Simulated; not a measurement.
Input and command of a calculation (plane waves; scalar-relativistic PAW potentials unless the input names others):

```yaml
crystal:
  lattice:
    - [0.0, 3.1823589116, 3.1823589116]
    - [3.1823589116, 0.0, 3.1823589116]
    - [3.1823589116, 3.1823589116, 0.0]
  atoms:
    - { symbol: Hf, position: [0.0, 0.0, 0.0] }
    - { symbol: Be, position: [0.1164863573, 0.6278378809, 0.6278378809] }
    - { symbol: Be, position: [0.6278378809, 0.6278378809, 0.6278378809] }
    - { symbol: Be, position: [0.6278378809, 0.1164863573, 0.6278378809] }
    - { symbol: Be, position: [0.6278378809, 0.6278378809, 0.1164863573] }
    - { symbol: Be, position: [0.25, 0.25, 0.25] }
basis:
  ecutwfc: 420
  ecutrho_ratio: 8
kpoints:
  mp_grid: { grid: [10, 10, 10] }
hamiltonian:
  xc: pbe
scf:
  occupations: { method: gaussian, width: 0.1 }
  convergence: { dr2_threshold: 1.0e-11 }
output:
  forces: true
  eigenvalues: true
  stress: true
relax:
  adjacent_minimum: "off"
  f_tol: 0.01
  max_steps: 80
  cell: { stress_tol: 0.05 }
```

```bash
dft run input.yaml --threads 1 --pin off --max-ram 2560MiB --backend cpu --events-out ev --progress --plain --runs-dir out
```

Abridged log:
```
Basis set: ecut = 420 eV, 1243 PW (Γ), exchange–correlation on 90×90×90 points (8 copies of the dense FFT grid, shifted against one another)
Bands: 24, of which v1, the nominal top of the filled ones, is band 18 counted from 1 (17 counted from 0)
Symmetry: 24 space group operations
k-points: 47 of 1000 (time reversal used)
SCF iter   1: F=—  HF=-16184.439170 eV  |F-HF|=—  |Δ(HF+E_count)|=         —  Δρ=6.09e-3  dr2=3.00e-2  ethr=1.77e-3  ⟨swp⟩=5.8  Hψ=5159  notcnv=0
SCF iter   2: F=—  HF=-16184.434951 eV  |F-HF|=—  |Δ(HF+E_count)|=   4.22e-3  Δρ=3.72e-3  dr2=1.18e-2  ethr=8.32e-5  ⟨swp⟩=1.0  Hψ=1504  notcnv=0
SCF iter   3: F=—  HF=-16184.432524 eV  |F-HF|=—  |Δ(HF+E_count)|=   2.43e-3  Δρ=4.88e-4  dr2=1.59e-4  ethr=3.26e-5  ⟨swp⟩=2.7  Hψ=1788  notcnv=0
SCF iter   4: F=—  HF=-16184.432117 eV  |F-HF|=—  |Δ(HF+E_count)|=   4.07e-4  Δρ=3.29e-4  dr2=5.34e-5  ethr=4.41e-7  ⟨swp⟩=2.0  Hψ=1926  notcnv=0
SCF iter   5: F=—  HF=-16184.432097 eV  |F-HF|=—  |Δ(HF+E_count)|=   2.07e-5  Δρ=4.68e-5  dr2=1.50e-6  ethr=1.48e-7  ⟨swp⟩=2.9  Hψ=1843  notcnv=0
SCF iter   6: F=—  HF=-16184.432095 eV  |F-HF|=—  |Δ(HF+E_count)|=   1.43e-6  Δρ=1.34e-5  dr2=8.26e-8  ethr=4.17e-9  ⟨swp⟩=2.0  Hψ=1917  notcnv=0
SCF iter   7: F=—  HF=-16184.432095 eV  |F-HF|=—  |Δ(HF+E_count)|=   2.00e-8  Δρ=3.45e-6  dr2=6.89e-9  ethr=2.29e-10  ⟨swp⟩=2.0  Hψ=1812  notcnv=0
SCF iter   8: F=—  HF=-16184.432095 eV  |F-HF|=—  |Δ(HF+E_count)|=  9.40e-10  Δρ=7.68e-7  dr2=3.92e-10  ethr=1.91e-11  ⟨swp⟩=2.1  Hψ=1794  notcnv=0
SCF iter   9: F=-16184.432095 eV  HF=-16184.432095 eV  |F-HF|=1.46e-11  |Δ(HF+E_count)|=  1.20e-10  Δρ=8.35e-8  dr2=3.01e-12  ethr=1.00e-12  ⟨swp⟩=7.4  Hψ=6282  notcnv=0
SCF 1 converged in 9 iterations: F = -16184.432095 eV  dr2 = 3.01e-12
relax step   1: F+E_penalty+E_count = -16184.43209528 eV  Δ(F+E_penalty+E_count) = +0.000e0 eV  max|allowed force component| = 2.429e-3 eV/Å  Δτ_max = 0.0000 Å  P = +0.020 GPa  Ω = 64.458 Å³  (9 SCF iters, accepted)
Initial density: handed on by an earlier stage of this run
Initial wavefunctions: pseudopotential atomic-orbital guess (no wavefunctions were taken with the density)
SCF iter   1: F=—  HF=-16184.432098 eV  |F-HF|=—  |Δ(HF+E_count)|=         —  Δρ=1.12e-7  dr2=7.09e-12  ethr=1.39e-8  ⟨swp⟩=3.1  Hψ=8245  notcnv=0
SCF iter   2: F=—  HF=-16184.432095 eV  |F-HF|=—  |Δ(HF+E_count)|=   2.74e-6  Δρ=7.70e-8  dr2=2.11e-12  ethr=1.00e-12  ⟨swp⟩=7.9  Hψ=6378  notcnv=0
SCF iter   3: F=-16184.432095 eV  HF=-16184.432095 eV  |F-HF|=3.64e-12  |Δ(HF+E_count)|=  5.46e-12  Δρ=5.14e-8  dr2=9.66e-13  ethr=1.00e-12  ⟨swp⟩=3.5  Hψ=4193  notcnv=0
SCF 2 converged in 3 iterations: F = -16184.432095 eV  dr2 = 9.66e-13
SCF converged after 3 iterations
Free energy (F): -16184.432095 eV
Harris-Foulkes:  -16184.432095 eV  (|F-HF|=3.64e-12)
Internal energy: -16184.425545 eV  (E = F + TS)
E sigma→0 (E₀):  -16184.428820 eV
Entropy (-TS):   -0.006550 eV (-1.092 meV/atom)
Fermi energy:    11.664753 eV
--- Forces (eV/Å), atoms counted from 1 ---
  atom   1  Hf     0.00000000     0.00000000     0.00000000
  atom   2  Be    -0.00242898     0.00242898     0.00242898
  atom   3  Be    -0.00242898    -0.00242898    -0.00242898
  atom   4  Be     0.00242898    -0.00242898     0.00242898
  atom   5  Be     0.00242898     0.00242898    -0.00242898
  atom   6  Be     0.00000000     0.00000000     0.00000000
--- Stress (GPa, compression-positive) ---
        0.019999       0.000000       0.000000
        0.000000       0.019999       0.000000
        0.000000       0.000000       0.019999
  P = ⅓ Tr σ = 0.0200 GPa (0.200 kbar)
--- Relaxed structure (1 steps of the walk, 1 accepted, 1 SCFs on fresh bases) ---
  F+E_penalty+E_count = -16184.43209528 eV   max|allowed force component| = 2.429e-3 eV/Å   (the final SCF, on the basis selected at the relaxed cell)
  cell:  # Å, volume = 64.4581 Å³
    - [0.0, 3.1823589116, 3.1823589116]
    - [3.1823589116, 0.0, 3.1823589116]
    - [3.1823589116, 3.1823589116, 0.0]
  atoms:
    - { symbol: Hf, position: [0.0, 0.0, 0.0] }
    - { symbol: Be, position: [0.11648635, 0.62783788, 0.62783788] }
    - { symbol: Be, position: [0.62783788, 0.62783788, 0.62783788] }
    - { symbol: Be, position: [0.62783788, 0.11648635, 0.62783788] }
    - { symbol: Be, position: [0.62783788, 0.62783788, 0.11648635] }
    - { symbol: Be, position: [0.24999999, 0.24999999, 0.24999999] }
```

Apart from outputs and empty bands, the input differs from a reference run on usual settings in scf.convergence.dr2_threshold: not typed → 1e-11; basis.ecutrho_ratio: not typed → 8. The reference, at the same start, ended its own course with a relaxed volume of 10.74 Å³/atom, pressure 0.02 GPa, largest force 0.004 eV/Å, no gap on the mesh. This run converged in 12 SCF iterations over all its steps (reference: 12) with an energy at zero smearing within 0.01 meV/atom of the reference's, a relaxed volume of 10.74 Å³/atom, pressure 0.02 GPa, largest force 0.004 eV/Å, no gap on the mesh.

The run took 13 s on 1 thread of AMD EPYC 7B13 (Zen 3) (shared host), peak memory 0.45 GiB.